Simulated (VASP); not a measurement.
# SiC: convergence, band structure

SiC, P6_3mc (no. 186), 4 atoms in the cell. PBE; PAW potentials Si, C (PBE set). VASP 6.6.1.

Wanted: band energies at the path's corners within 0.006 eV; smallest gap over path and mesh within 0.003 eV.

What the run is for: bands; Route: KPOINTS_OPT.

Caution: the series after EDIFF ran at its loose choice, so their scatter is partly unfinished convergence.

Band energies at the path's corners: the two highest filled and two next bands alone, counted from the valence top.

POSCAR:
```
SiC
1.0
    3.0760000000      0.0000000000      0.0000000000
   -1.5380000000      2.6638941420      0.0000000000
    0.0000000000      0.0000000000      5.0480000000
Si C
2 2
Direct
    0.6666666667      0.3333333333      0.5000000000
    0.3333333333      0.6666666667      0.0000000000
    0.6666666667      0.3333333333      0.8850000000
    0.3333333333      0.6666666667      0.3850000000
```

The series start from Plane-wave cutoff (eV): 460; k-point mesh: 7 × 7 × 4; Electronic threshold (eV): 1e-6; Precision mode (PREC): Accurate; Bands in all (NBANDS): 22; Aspherical gradient terms in the spheres (LASPH): yes. Each series keeps the choices made before it, and each single choice may use up half of a tolerance.

## Plane-wave cutoff (eV)

| Plane-wave cutoff (eV) | Band energies at the path's corners, largest deviation (eV) | Smallest gap over path and mesh (eV) | Time (s) |
|---|---|---|---|
| 320 | 0.0610 | 2.3349 | 35 |
| 400 | 0.0064 | 2.3219 | 39 |
| 460 | 0.0011 | 2.3218 | 42 |
| 520 | 0.0013 | 2.3216 | 46 |
| 640 (reference) | 0.0000 | 2.3229 | 77 |

Chosen: 460, the loosest value from which every tighter one stays within half of the tolerance.

## k-point mesh

| k-point mesh | Band energies at the path's corners, largest deviation (eV) | Smallest gap over path and mesh (eV) | Time (s) |
|---|---|---|---|
| 3 × 3 × 2 | 0.0653 | 2.2568 | 35 |
| 4 × 4 × 2 | 0.0219 | 2.3007 | 39 |
| 4 × 4 × 3 | 0.0263 | 2.2963 | 34 |
| 5 × 5 × 3 | 0.0100 | 2.3126 | 37 |
| 7 × 7 × 4 | 0.0008 | 2.3218 | 42 |
| 8 × 8 × 5 | 0.0004 | 2.3222 | 48 |
| 10 × 10 × 6 (reference) | 0.0000 | 2.3226 | 65 |

Chosen: 7 × 7 × 4.

## Electronic threshold (eV)

| Electronic threshold (eV) | Band energies at the path's corners, largest deviation (eV) | Smallest gap over path and mesh (eV) | Time (s) |
|---|---|---|---|
| 0.001 | 0.0076 | 2.3143 | 30 |
| 0.0001 | 0.0006 | 2.3215 | 25 |
| 1e-5 | 0.0002 | 2.3218 | 25 |
| 1e-6 | 0.0002 | 2.3218 | 31 |
| 1e-7 (reference) | 0.0000 | 2.3219 | 30 |

Chosen: 0.0001.

## Precision mode (PREC)

| Precision mode (PREC) | Band energies at the path's corners, largest deviation (eV) | Smallest gap over path and mesh (eV) | Time (s) |
|---|---|---|---|
| SingleN | 0.0008 | 2.3217 | 13 |
| Normal | 0.0002 | 2.3214 | 12 |
| Accurate (reference) | 0.0000 | 2.3215 | 25 |

Chosen: SingleN.

## Bands in all (NBANDS)

| Bands in all (NBANDS) | Band energies at the path's corners, largest deviation (eV) | Smallest gap over path and mesh (eV) | Time (s) |
|---|---|---|---|
| 10 | 0.0095 | 2.3225 | 6.9 |
| 11 | 0.0045 | 2.3224 | 8.6 |
| 12 | 0.0006 | 2.3223 | 9.0 |
| 14 | 0.0006 | 2.3224 | 9.5 |
| 22 | 0.0003 | 2.3217 | 13 |
| 32 (reference) | 0.0000 | 2.3218 | 18 |

Chosen: 12.

All of these runs have EDIFF = 0.0001, as chosen above, so part of the differences may be unfinished self-consistency or another electronic state.

## Aspherical gradient terms in the spheres (LASPH)

| Aspherical gradient terms in the spheres (LASPH) | Band energies at the path's corners, largest deviation (eV) | Smallest gap over path and mesh (eV) | Time (s) |
|---|---|---|---|
| no | 0.0014 | 2.3231 | 7.7 |
| yes (reference) | 0.0000 | 2.3223 | 9.0 |

Chosen: no.

## All choices together

| Input | Band energies at the path's corners, largest deviation (eV) | Smallest gap over path and mesh (eV) | Time (s) |
|---|---|---|---|
| the program's defaults (naive) | 0.0103 | 2.3135 | 18 |
| chosen settings | 0.0018 | 2.3231 | 7.7 |
| reference settings throughout | 0.0000 | 2.3238 | 271 |

The tolerance is met.

## The input

INCAR:
```
SYSTEM = SiC
GGA      = PE             ! functional
ISMEAR   = 0              ! smearing method
SIGMA    = 0.03           ! smearing width, eV
LWAVE    = .FALSE.        ! write WAVECAR
LCHARG   = .FALSE.        ! write CHGCAR
NBANDS   = 12             ! bands
PREC     = SingleN        ! precision mode
LASPH    = .FALSE.        ! aspherical terms in the spheres
LREAL    = .FALSE.        ! projectors in reciprocal space
ALGO     = Normal         ! electronic algorithm
EDIFF    = 1E-4           ! SCF threshold, eV
NELM     = 120            ! most SCF steps
GGA_COMPAT= .FALSE.      
ENCUT    = 460            ! plane-wave cutoff, eV
EFERMI   = MIDGAP        
```

KPOINTS:
```
Automatic mesh
0
Gamma
  7 7 4
  0 0 0
```

KPOINTS_OPT:
```
path GMKGALHA,LM,KH
5
line-mode
reciprocal
 0.0000000000  0.0000000000  0.0000000000  G
 0.5000000000  0.0000000000  0.0000000000  M

 0.5000000000  0.0000000000  0.0000000000  M
 0.3333333333  0.3333333333  0.0000000000  K

 0.3333333333  0.3333333333  0.0000000000  K
 0.0000000000  0.0000000000  0.0000000000  G

 0.0000000000  0.0000000000  0.0000000000  G
 0.0000000000  0.0000000000  0.5000000000  A

 0.0000000000  0.0000000000  0.5000000000  A
 0.5000000000  0.0000000000  0.5000000000  L

 0.5000000000  0.0000000000  0.5000000000  L
 0.3333333333  0.3333333333  0.5000000000  H

 0.3333333333  0.3333333333  0.5000000000  H
 0.0000000000  0.0000000000  0.5000000000  A

 0.5000000000  0.0000000000  0.5000000000  L
 0.5000000000  0.0000000000  0.0000000000  M

 0.3333333333  0.3333333333  0.0000000000  K
 0.3333333333  0.3333333333  0.5000000000  H
```

Commands:
```
cat potpaw_PBE.64/Si/POTCAR potpaw_PBE.64/C/POTCAR > POTCAR
mpirun -np 1 vasp_std > vasp.out
```

Limits: PBE gaps are mostly well below measured ones; 5 points a segment give these numbers, but are too few to draw the bands.

The chosen input took VASP 6.6.1 7.7 s on 1 core (Intel Xeon Platinum 8259CL @ 2.50GHz (Skylake/Cascade Lake)), a shared host.

## An input that fails: mixing far too strong

VASP's message: ERROR FEXCP: supplied Exchange-correletion table is too small, maximal index : 3964.

Changes against the starting input:
```
- NELM = 120
+ NELM = 75
+ IMIX = 1
+ AMIX = 2.5
+ BMIX = 0.0001
```
